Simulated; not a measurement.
# Si on Ni(111): change of the work function, part 3 of 5

Aim: the work function of Ni(111) at several coverages of Si (hcp site), and the dipole that each adsorbate carries.

Plane-wave DFT, PBE-D3(BJ), built-in PAW.

So far, work function, upper face (eV): step 2 (the clean slab) 5.07.

**3. Adsorbate added, k-mesh 7×7×1, coverage 0.25 ML (continued)**

Electrostatic potential energy in the ca plane at fractional y = 0.331, with atoms of Ni and Si within 0.2 Å of it. With pseudopotentials it is smooth inside the atoms' cores, unlike the true potential.

Values in eV, 7 rows by 16 columns, each cell a mean:
```
  5   1   4   1 -12 -40  -2   1   6   7   7   8   8   8   8   8
  5   2   4   1 -13 -41  -2   2   6   7   7   8   8   8   8   8
  1 -13  -2 -16   1  -3   0 -12   3   5   7   8   8   8   8   8
  3  -6   1  -7  -4 -20   0  -5 -13 -12   6   7   8   8   8   8
  5   3   5   3 -17 -46  -2   2 -34 -33   5   7   8   8   8   8
  3  -5   1  -7  -4 -21   1  -4 -14 -13   6   7   8   8   8   8
  0 -14  -2 -16   1  -2   0 -13   3   5   7   8   8   8   8   8
```
Columns run along c (16.0 Å, from fractional 0.30 to 0.92 of the cell; values clipped at the 3rd and 97th percentile), rows up along a (5.0 Å). Atoms in or near the plane, at fractional coordinates: Ni at (0.50, 0.33), Ni at (0.50, 0.83), Si at (0.64, 0.33).

The relaxation took 5 steps and lowered the energy by 0.51 eV; the largest force on the free atoms ends at 0.015 eV/Å.

By hand: a sheet of dipoles makes a step −p/(ε₀A) in the electron's potential. With e/ε₀ = 180.95 V·Å, p = 0.03114 e·Å and A = 21.46 Å², that is −180.95 × (0.03114) / 21.46 = -0.263 eV, and the two vacuum levels of the run differ by -0.263 eV.

The covered face has 4.80 eV, -0.27 eV against the clean one; the bare back face has moved by -0.02 eV, a measure of how thin the slab is.

**4. Adsorbate added, k-mesh 7×7×1, coverage 0.5 ML**

System of this step: Si/Ni(111). The cell holds 18 atoms: 16 Ni and 2 Si. Cell: a = 4.978 Å, b = 4.978 Å, c = 26.024 Å, α = 90.0°, β = 90.0°, γ = 60.0°. Vacuum lies along c.

Another coverage, to see how the dipoles act on each other as their distance changes.

Contents of input.yaml:

```yaml
crystal:
  lattice:
    - [4.9780317395, 0.0, 0.0]
    - [2.4890158698, 4.3111019473, 0.0]
    - [0.0, 0.0, 26.0242230792]
  atoms:
    - { symbol: Ni, position: [0.0, 0.0, 0.3458316497], spin: 0.7 }
    - { symbol: Ni, position: [0.1666666667, 0.1666666667, 0.4239232392], spin: 0.7 }
    - { symbol: Ni, position: [0.3333333333, 0.3333333333, 0.500490187], spin: 0.71 }
    - { symbol: Ni, position: [0.0, 0.0, 0.5770915517], spin: 0.7 }
    - { symbol: Ni, position: [0.0, 0.5, 0.3458316497], spin: 0.7 }
    - { symbol: Ni, position: [0.1666666667, 0.6666666667, 0.4239232392], spin: 0.7 }
    - { symbol: Ni, position: [0.3333333333, 0.8333333333, 0.500490187], spin: 0.71 }
    - { symbol: Ni, position: [0.0, 0.5, 0.5770915517], spin: 0.7 }
    - { symbol: Ni, position: [0.5, 0.0, 0.3458316497], spin: 0.7 }
    - { symbol: Ni, position: [0.6666666667, 0.1666666667, 0.4239232392], spin: 0.7 }
    - { symbol: Ni, position: [0.8333333333, 0.3333333333, 0.500490187], spin: 0.71 }
    - { symbol: Ni, position: [0.5, 0.0, 0.5770915517], spin: 0.7 }
    - { symbol: Ni, position: [0.5, 0.5, 0.3458316497], spin: 0.7 }
    - { symbol: Ni, position: [0.6666666667, 0.6666666667, 0.4239232392], spin: 0.7 }
    - { symbol: Ni, position: [0.8333333333, 0.8333333333, 0.500490187], spin: 0.71 }
    - { symbol: Ni, position: [0.5, 0.5, 0.5770915517], spin: 0.7 }
    - { symbol: Si, position: [0.3333333333, 0.3333333333, 0.6541683503] }
    - { symbol: Si, position: [0.8333333333, 0.3333333333, 0.6541683503] }
magnetization:
  spin_polarized: true
kpoints:
  mp_grid: { grid: [7, 7, 1] }
hamiltonian:
  xc: pbe
  dispersion: d3bj
scf:
  occupations: { method: fermi_dirac, width: 0.1 }
  convergence: { dr2_threshold: 1.0e-08 }
efield:
  axis: 3
  dipole_correction: true
  ramp_position: 0.97
  ramp_width: 0.06
relax:
  f_tol: 0.02
  max_steps: 60
  constraints: [{ sites: [0, 1, 4, 5, 8, 9, 12, 13] }]
output:
  bader: true
  dos: { projected: true, e_range: [-8, 4] }
  write_potential: true
  write_density: true
  volumetric_format: npy
```

Command:

```sh
$ dft run input.yaml --threads 8 --pin off --max-ram 12288MiB --backend cpu --events-out ev --progress --plain --runs-dir out
```

Numbers of over 12 decimals in the logs are rounded to 6 here.

Log:

```text
[...]
Crystal: 18 atoms, lattice volume = 558.501 Å³
Basis set: ecut = 420 eV, 10941 PW (Γ), exchange–correlation on 72×72×360 points (8 copies of the dense FFT grid, shifted against one another)
Bands: 185, of which v1, the nominal top of the filled ones, is band 148 counted from 1 (147 counted from 0)
Symmetry: 4 space group operations
k-points: 16 of 49 (time reversal used)
[...]
Starting moments: Σ|m| = 11.24 μB on 16 of 18 sites
[...]
SCF iter   1: F=—  HF=-94693.723371 eV  |F-HF|=—  |Δ(HF+E_count)|=         —  Δρ=2.46e-2 (↑1.23e-2 ↓2.46e-2)  dr2=2.48e1  dr2_m=6.35e-1  M=11.014 μB ∫|m|=11.802 μB  β_m=1.00  ethr=3.10e-3  p=-0.000 e·Å  D=-8.27e-7 V/Å  ΔV_dip=0.00 eV  dr2_dipole=3.37e0  V_vac-E_F(+/−)=7.12/7.12 eV  ⟨swp⟩=9.7  Hψ=29679  notcnv=0  defer=357
[...]
SCF iter  22: F=-94709.592653 eV  HF=-94709.592653 eV  |F-HF|=3.90e-9  |Δ(HF+E_count)|=  2.76e-10  Δρ=3.56e-7 (↑7.90e-8 ↓3.56e-7)  dr2=3.35e-9  dr2_m=1.06e-10  M=8.851 μB ∫|m|=10.293 μB  ethr=1.00e-12  p=0.050 e·Å  D=1.61e-2 V/Å  ΔV_dip=-0.42 eV  dr2_dipole=7.65e-10  V_vac-E_F(+/−)=4.64/5.06 eV  ⟨swp⟩=13.4  Hψ=39306  notcnv=0
SCF 1 converged in 22 iterations: F = -94709.592653 eV  dr2 = 3.35e-9
[...]
relax step   1: F+E_penalty+E_count = -94709.59265346 eV  Δ(F+E_penalty+E_count) = +0.000e0 eV  max|allowed force component| = 1.439e0 eV/Å  Δτ_max = 0.0000 Å  (22 SCF iters, accepted)
[...]
SCF iter  14: F=-94709.852236 eV  HF=-94709.852236 eV  |F-HF|=1.02e-10  |Δ(HF+E_count)|=   5.79e-9  Δρ=4.11e-7 (↑3.06e-7 ↓4.11e-7)  dr2=8.55e-9  dr2_m=8.98e-11  M=8.578 μB ∫|m|=9.971 μB  ethr=1.00e-12  p=0.044 e·Å  D=1.43e-2 V/Å  ΔV_dip=-0.37 eV  dr2_dipole=1.94e-9  V_vac-E_F(+/−)=4.69/5.06 eV  ⟨swp⟩=10.9  Hψ=40621  notcnv=0
SCF 2 converged in 14 iterations: F = -94709.852236 eV  dr2 = 8.55e-9
relax step   2: F+E_penalty+E_count = -94709.85223600 eV  Δ(F+E_penalty+E_count) = -2.596e-1 eV  max|allowed force component| = 9.424e-1 eV/Å  Δτ_max = 0.0950 Å  (14 SCF iters, accepted)
SCF iter   1: F=—  HF=-94710.021196 eV  |F-HF|=—  |Δ(HF+E_count)|=         —  Δρ=4.60e-3 (↑4.60e-3 ↓3.56e-3)  dr2=2.19e-1  dr2_m=6.18e-2  M=8.312 μB ∫|m|=9.704 μB  β_m=1.00  ethr=7.01e-4  p=0.044 e·Å  D=1.43e-2 V/Å  ΔV_dip=-0.37 eV  dr2_dipole=2.67e-2  V_vac-E_F(+/−)=4.70/5.07 eV  ⟨swp⟩=4.7  Hψ=15191  notcnv=0  defer=564
[...]
SCF iter  15: F=-94709.988243 eV  HF=-94709.988243 eV  |F-HF|=4.00e-9  |Δ(HF+E_count)|=   9.79e-9  Δρ=5.85e-7 (↑4.09e-7 ↓5.85e-7)  dr2=6.28e-9  dr2_m=9.09e-11  M=8.124 μB ∫|m|=9.439 μB  ethr=1.00e-12  p=0.036 e·Å  D=1.18e-2 V/Å  ΔV_dip=-0.31 eV  dr2_dipole=8.02e-10  V_vac-E_F(+/−)=4.76/5.06 eV  ⟨swp⟩=11.1  Hψ=41547  notcnv=0
SCF 3 converged in 15 iterations: F = -94709.988243 eV  dr2 = 6.28e-9
relax step   3: F+E_penalty+E_count = -94709.98824308 eV  Δ(F+E_penalty+E_count) = -1.360e-1 eV  max|allowed force component| = 3.716e-1 eV/Å  Δτ_max = 0.1478 Å  (15 SCF iters, accepted)
[...]
relax step   4: F+E_penalty+E_count = -94709.98038409 eV  Δ(F+E_penalty+E_count) = +7.859e-3 eV  max|allowed force component| = 3.099e-1 eV/Å  Δτ_max = 0.0676 Å  (14 SCF iters, rejected (line search))
[...]
relax step   5: F+E_penalty+E_count = -94710.00285049 eV  Δ(F+E_penalty+E_count) = -1.461e-2 eV  max|allowed force component| = 2.289e-2 eV/Å  Δτ_max = 0.0329 Å  (14 SCF iters, accepted)
SCF iter   1: F=—  HF=-94710.003143 eV  |F-HF|=—  |Δ(HF+E_count)|=         —  Δρ=3.21e-4 (↑2.32e-4 ↓3.21e-4)  dr2=8.55e-4  dr2_m=2.92e-4  M=8.213 μB ∫|m|=9.543 μB  β_m=1.00  ethr=4.92e-6  p=0.038 e·Å  D=1.23e-2 V/Å  ΔV_dip=-0.32 eV  dr2_dipole=2.27e-4  V_vac-E_F(+/−)=4.75/5.07 eV  ⟨swp⟩=2.4  Hψ=10548  notcnv=0  defer=541
[...]
SCF iter  13: F=-94710.002986 eV  HF=-94710.002986 eV  |F-HF|=9.46e-10  |Δ(HF+E_count)|=   3.41e-9  Δρ=4.00e-7 (↑1.27e-7 ↓4.00e-7)  dr2=1.99e-9  dr2_m=1.73e-10  M=8.215 μB ∫|m|=9.547 μB  ethr=1.31e-12  p=0.038 e·Å  D=1.23e-2 V/Å  ΔV_dip=-0.32 eV  dr2_dipole=2.97e-10  V_vac-E_F(+/−)=4.74/5.06 eV  ⟨swp⟩=9.3  Hψ=35411  notcnv=0
SCF 6 converged in 13 iterations: F = -94710.002986 eV  dr2 = 1.99e-9
relax step   6: F+E_penalty+E_count = -94710.00298591 eV  Δ(F+E_penalty+E_count) = -1.354e-4 eV  max|allowed force component| = 4.596e-3 eV/Å  Δτ_max = 0.0073 Å  (13 SCF iters, accepted)
[...]
SCF converged after 13 iterations
Magnetization: 8.2153 μB (152.1077 up, 143.8923 down)
Absolute magnetization: 9.5566 μB (∫|ρ↑−ρ↓|, with the PAW one-centre terms)
[...]
Per-site moments (μB) at R_I (Å): [(0.700853, 1.026719), (0.711289, 1.010042), (0.593918, 1.014836), (0.224701, 0.935832), (0.717650, 1.026719), (0.702472, 1.012616), (0.591857, 1.010042), (0.152708, 0.947446), (0.700853, 1.026719), (0.711289, 1.010042), (0.593918, 1.014836), (0.224701, 0.935832), (0.717650, 1.026719), (0.702472, 1.012616), (0.591857, 1.010042), (0.152708, 0.947446), (-0.010384, 0.935832), (-0.010384, 0.935832)]
Free energy (F): -94710.002986 eV
[...]
Internal energy: -94709.098723 eV  (E = F + TS)
E sigma→0 (E₀):  -94709.550855 eV
Entropy (-TS):   -0.904263 eV (-50.237 meV/atom)
Fermi energy:    3.109958 eV
Dipole field:    D = 0.012318 V/Å  (p = 0.038020 e·Å, saw-weighted, corrected)
Work function:   Φ+ = 4.7432 eV   Φ− = 5.0638 eV
[...]
--- Forces (eV/Å), atoms counted from 1 ---
  atom   1  Ni     0.00000000     0.00865372     0.19964293
  atom   2  Ni     0.00000000     0.02171399    -0.22978848
  atom   3  Ni     0.00000000     0.00007731     0.00188651
  atom   4  Ni    -0.00000000    -0.00072807    -0.00292056
  atom   5  Ni    -0.00000000    -0.01053111     0.22770384
  atom   6  Ni    -0.00000000    -0.01978550    -0.19123138
  atom   7  Ni    -0.00000000    -0.00108006    -0.00031774
  atom   8  Ni     0.00000000     0.00175165    -0.00459583
  atom   9  Ni     0.00000000     0.00865372     0.19964293
  atom  10  Ni     0.00000000     0.02171399    -0.22978848
  atom  11  Ni     0.00000000     0.00007731     0.00188651
  atom  12  Ni    -0.00000000    -0.00072807    -0.00292056
  atom  13  Ni    -0.00000000    -0.01053111     0.22770384
  atom  14  Ni    -0.00000000    -0.01978550    -0.19123138
  atom  15  Ni    -0.00000000    -0.00108006    -0.00031774
  atom  16  Ni     0.00000000     0.00175165    -0.00459583
  atom  17  Si    -0.00000000    -0.00007196    -0.00038999
  atom  18  Si    -0.00000000    -0.00007196    -0.00038999
  max |Σ_I F_I| component: 2.14e-5 eV/Å
--- Band table (eV; the first three rows and the last of 32) ---
  k-point 0 ↑: bands = [... 144 lower, 2.6919, 2.6956, 2.6990, 2.7252, 2.8597, 2.8984, 2.9049, 2.9833, ... 33 higher]
  k-point 1 ↑: bands = [... 144 lower, 2.5889, 2.6107, 2.6208, 2.6723, 2.7673, 2.8025, 2.8026, 2.8139, ... 33 higher]
  k-point 2 ↑: bands = [... 144 lower, 2.4856, 2.5123, 2.5486, 2.5633, 2.6016, 2.6404, 2.7828, 2.8167, ... 33 higher]
  k-point 15 ↓: bands = [... 144 lower, 3.1104, 3.1210, 3.1300, 3.1602, 3.1852, 3.2174, 3.2385, 3.2562, ... 33 higher]
--- Relaxed structure (6 steps of the walk, 5 accepted, 0 SCFs on fresh bases) ---
  F+E_penalty+E_count = -94710.00298591 eV   max|allowed force component| = 4.596e-3 eV/Å
  atoms:
    - { symbol: Ni, position: [-7.709882116350022e-19, 0.0, 0.345832] }
    - { symbol: Ni, position: [0.166667, 0.166667, 0.423923] }
    - { symbol: Ni, position: [0.333778, 0.332444, 0.500708] }
    - { symbol: Ni, position: [0.00196622, -0.00393245, 0.579148] }
    - { symbol: Ni, position: [0.0, 0.500000, 0.345832] }
    - { symbol: Ni, position: [0.166667, 0.666667, 0.423923] }
    - { symbol: Ni, position: [0.332510, 0.834980, 0.500301] }
    - { symbol: Ni, position: [-0.004618, 0.509236, 0.578294] }
    - { symbol: Ni, position: [0.500000, 0, 0.345832] }
    - { symbol: Ni, position: [0.666667, 0.1666666667, 0.423923] }
    - { symbol: Ni, position: [0.833778, 0.332444, 0.500708] }
    - { symbol: Ni, position: [0.501966, -0.00393245, 0.579148] }
    - { symbol: Ni, position: [0.500000, 0.500000, 0.345832] }
    - { symbol: Ni, position: [0.666667, 0.666667, 0.423923] }
    - { symbol: Ni, position: [0.832510, 0.834980, 0.500301] }
    - { symbol: Ni, position: [0.495382, 0.509236, 0.578294] }
    - { symbol: Si, position: [0.334393, 0.331214, 0.646359] }
    - { symbol: Si, position: [0.834393, 0.331214, 0.646359] }
--- Bader charges: 18 sites ---
  site symbol  charge [e]  shift [e]    m [muB]
     0     Ni     -0.0273     0.0001     0.6577
     1     Ni      0.0315     0.0001     0.6723
     2     Ni      0.0067     0.0001     0.5630
     3     Ni     -0.1111     0.0012     0.2048
     4     Ni     -0.0266     0.0001     0.6786
     5     Ni      0.0303     0.0001     0.6637
     6     Ni     -0.0115     0.0001     0.5611
     7     Ni     -0.2183     0.0018     0.1325
     8     Ni     -0.0273     0.0001     0.6577
     9     Ni      0.0315     0.0001     0.6723
    10     Ni      0.0067     0.0001     0.5630
    11     Ni     -0.1111     0.0012     0.2048
    12     Ni     -0.0265     0.0001     0.6786
    13     Ni      0.0303     0.0001     0.6637
    14     Ni     -0.0115     0.0001     0.5611
    15     Ni     -0.2182     0.0018     0.1325
    16     Si      0.3262     0.0030    -0.0260
    17     Si      0.3262     0.0030    -0.0260
  estimated error of the sums over rays = 4.5e-4 e
```

It took 11 min on 8 threads of Intel Xeon Platinum 8259CL at 2.50GHz (Skylake/Cascade Lake), shared host; peak memory 6 GiB.

Step by step:

| step | energy less that of the first step (eV) | largest force component (eV/Å) |
| --- | --- | --- |
| 1 | 0.0000 | 1.4394 |
| 2 | -0.2596 | 0.9424 |
| 3 | -0.3956 | 0.3716 |
| 4 | -0.3877 | 0.3099 |
| 5 | -0.4102 | 0.0229 |
| 6 | -0.4103 | 0.0046 |

Relaxation step 4 was tried and not accepted.

The run keeps the 4 symmetry operations that it works with, so distortions that break them were not tested.

The atoms that moved most (Å):

| atom | dx | dy | dz | length |
| --- | --- | --- | --- | --- |
| Si18 | 0.000 | -0.009 | -0.203 | 0.203 |
| Si17 | 0.000 | -0.009 | -0.203 | 0.203 |
| Ni4 | 0.000 | -0.017 | 0.054 | 0.056 |
| Ni12 | 0.000 | -0.017 | 0.054 | 0.056 |
| Ni16 | 0.000 | 0.040 | 0.031 | 0.051 |
| Ni8 | 0.000 | 0.040 | 0.031 | 0.051 |
| Ni15 | 0.000 | 0.007 | -0.005 | 0.009 |
| Ni7 | 0.000 | 0.007 | -0.005 | 0.009 |

The relaxed structure:

```cif
data_structure
_symmetry_space_group_name_H-M 'P 1'
_symmetry_Int_Tables_number 1
_cell_length_a 4.9780
_cell_length_b 4.9780
_cell_length_c 26.0242
_cell_angle_alpha 90.000
_cell_angle_beta 90.000
_cell_angle_gamma 60.000
_cell_volume 558.50
loop_
_atom_site_label
_atom_site_type_symbol
_atom_site_fract_x
_atom_site_fract_y
_atom_site_fract_z
_atom_site_occupancy
Ni1 Ni 0.00000 0.00000 0.34583 1
Ni2 Ni 0.16667 0.16667 0.42392 1
Ni3 Ni 0.33378 0.33244 0.50071 1
Ni4 Ni 0.00197 0.99607 0.57915 1
Ni5 Ni 0.00000 0.50000 0.34583 1
Ni6 Ni 0.16667 0.66667 0.42392 1
Ni7 Ni 0.33251 0.83498 0.50030 1
Ni8 Ni 0.99538 0.50924 0.57829 1
Ni9 Ni 0.50000 0.00000 0.34583 1
Ni10 Ni 0.66667 0.16667 0.42392 1
Ni11 Ni 0.83378 0.33244 0.50071 1
Ni12 Ni 0.50197 0.99607 0.57915 1
Ni13 Ni 0.50000 0.50000 0.34583 1
Ni14 Ni 0.66667 0.66667 0.42392 1
Ni15 Ni 0.83251 0.83498 0.50030 1
Ni16 Ni 0.49538 0.50924 0.57829 1
Si17 Si 0.33439 0.33121 0.64636 1
Si18 Si 0.83439 0.33121 0.64636 1
```

This step gave:

```
energy at zero smearing        : -94709.5509 eV
total moment                   : 8.215 μB
work function, upper face      : 4.743 eV
work function, lower face      : 5.064 eV
dipole along the normal        : 0.03802 e·Å
step between the vacuum levels : -0.3206 eV
```

The density of states has structure finer than the step of the table below, so its rows give means over 0.25 eV, whole bins alone (the curve runs from -8 to 1.98 eV). Peaks (eV: height): total -2.170: 61.1, -2.110: 52.9, -1.680: 63.3, -1.560: 60.4, -0.840: 55.3, -0.630: 65.7, -0.570: 64.5; up -2.290: 32.9, -2.170: 37.6, -2.050: 33.8, -1.200: 30.3, -0.870: 33.3, -0.630: 43.6, -0.570: 44.8; down -1.680: 45.9, -1.560: 31.7, -1.440: 29.8, -0.750: 29.9, -0.450: 27.9, 0.000: 35.1, 0.090: 34.6.

The density of states by energy, zero at the Fermi level; means over each step; values in states/eV a cell:

| energy (eV) | total | up | down |
| --- | --- | --- | --- |
| -7.75 | 0.999 | 0.509 | 0.490 |
| -7.50 | 1.29 | 0.601 | 0.693 |
| -7.25 | 2.19 | 1.13 | 1.06 |
| -7.00 | 2.25 | 1.11 | 1.14 |
| -6.75 | 2.28 | 1.13 | 1.15 |
| -6.50 | 2.81 | 1.45 | 1.37 |
| -6.25 | 3.58 | 1.80 | 1.78 |
| -6.00 | 2.59 | 1.30 | 1.29 |
| -5.75 | 2.80 | 1.59 | 1.21 |
| -5.50 | 3.80 | 1.94 | 1.87 |
| -5.25 | 4.38 | 2.24 | 2.13 |
| -5.00 | 6.60 | 4.30 | 2.30 |
| -4.75 | 7.81 | 4.48 | 3.33 |
| -4.50 | 11.3 | 7.11 | 4.15 |
| -4.25 | 15.2 | 9.19 | 6.00 |
| -4.00 | 21.0 | 12.7 | 8.33 |
| -3.75 | 21.9 | 14.4 | 7.45 |
| -3.50 | 25.8 | 13.6 | 12.2 |
| -3.25 | 29.7 | 16.0 | 13.7 |
| -3.00 | 25.2 | 12.9 | 12.3 |
| -2.75 | 28.2 | 14.6 | 13.5 |
| -2.50 | 35.4 | 22.2 | 13.2 |
| -2.25 | 48.3 | 29.5 | 18.7 |
| -2.00 | 45.6 | 25.0 | 20.6 |
| -1.75 | 42.9 | 16.7 | 26.2 |
| -1.50 | 47.6 | 21.8 | 25.8 |
| -1.25 | 43.1 | 24.4 | 18.7 |
| -1.00 | 43.9 | 25.0 | 18.9 |
| -0.75 | 50.7 | 28.0 | 22.7 |
| -0.50 | 43.4 | 22.7 | 20.7 |
| -0.25 | 25.0 | 5.49 | 19.6 |
| 0.00 | 31.4 | 4.51 | 26.9 |
| 0.25 | 23.0 | 3.58 | 19.4 |
| 0.50 | 8.66 | 3.91 | 4.76 |
| 0.75 | 8.29 | 3.38 | 4.91 |
| 1.00 | 7.59 | 3.34 | 4.25 |
| 1.25 | 6.35 | 3.10 | 3.24 |
| 1.50 | 7.08 | 3.58 | 3.50 |
| 1.75 | 6.03 | 1.98 | 4.05 |

Projected DOS per atom over height of the atomic layer and energy from the Fermi level. Layers: Ni4 Ni4 Ni4 Ni4 Si2 from below.

Ten even steps from '0' (0.02 states/eV) to '9' (3.49 states/eV), each cell a mean:
```
00001
00002
10001
22211
55431
76761
97771
96771
85681
77671
45441
34451
24431
13321
11110
00000
00000
00000
00001
00000
00000
00000
```
Columns: height of the atomic layer (Å) from 9 to 16.8 (not evenly spaced); rows upwards: energy from the Fermi level (eV) from -7.96 to 1.95.

Projected DOS per atom, spin up over height of the atomic layer and energy from the Fermi level. Layers: Ni4 Ni4 Ni4 Ni4 Si2 from below.

Ten even steps from '0' (0.01 states/eV) to '9' (2.00 states/eV), each cell a mean:
```
00000
00002
00001
00011
00111
56750
97661
75661
84461
87771
45541
34441
25431
14321
12210
01100
00000
00000
00000
00000
00000
00000
```
Columns: height of the atomic layer (Å) from 9 to 16.8 (not evenly spaced); rows upwards: energy from the Fermi level (eV) from -7.96 to 1.95.

Projected DOS per atom, spin down over height of the atomic layer and energy from the Fermi level. Layers: Ni4 Ni4 Ni4 Ni4 Si2 from below.

Ten even steps from '0' (0.01 states/eV) to '9' (1.90 states/eV), each cell a mean:
```
00001
00001
11111
33311
98741
85651
65661
96661
66681
45461
34340
24451
13221
12221
01110
00000
00000
00000
00000
00000
00000
00000
```
Columns: height of the atomic layer (Å) from 9 to 16.8 (not evenly spaced); rows upwards: energy from the Fermi level (eV) from -7.96 to 1.95.

Site moment by atom:

| atom | site moment (μB) |
| --- | --- |
| Ni1 | 0.701 |
| Ni2 | 0.711 |
| Ni3 | 0.594 |
| Ni4 | 0.225 |
| Ni5 | 0.718 |
| Ni6 | 0.702 |
| Ni7 | 0.592 |
| Ni8 | 0.153 |
| Ni9 | 0.701 |
| Ni10 | 0.711 |
| Ni11 | 0.594 |
| Ni12 | 0.225 |
| Ni13 | 0.718 |
| Ni14 | 0.702 |
| Ni15 | 0.592 |
| Ni16 | 0.153 |
| Si17 | -0.010 |
| Si18 | -0.010 |

The relaxation took 6 steps and lowered the energy by 0.41 eV; the largest force on the free atoms ends at 0.0046 eV/Å.

The covered face has 4.74 eV, -0.32 eV against the clean one; the bare back face has moved by -0.02 eV, a measure of how thin the slab is.

[end of part 3 of 5]

[Logs are printed without paths, hosts, clocks, repeated set-up lines and the standing remarks that a program may print on its own settings, such as how far it seeks lower states.]

[Hosts, paths, dates, database ids (printed as entryN), source tags and the programs' standing remarks are cut or masked in the printed files.]

[Maps of the electrostatic potential energy from the program leave out the sawtooth potential of an applied field or a dipole correction, so their vacuum need not be flat; planar profiles and work functions include it.]
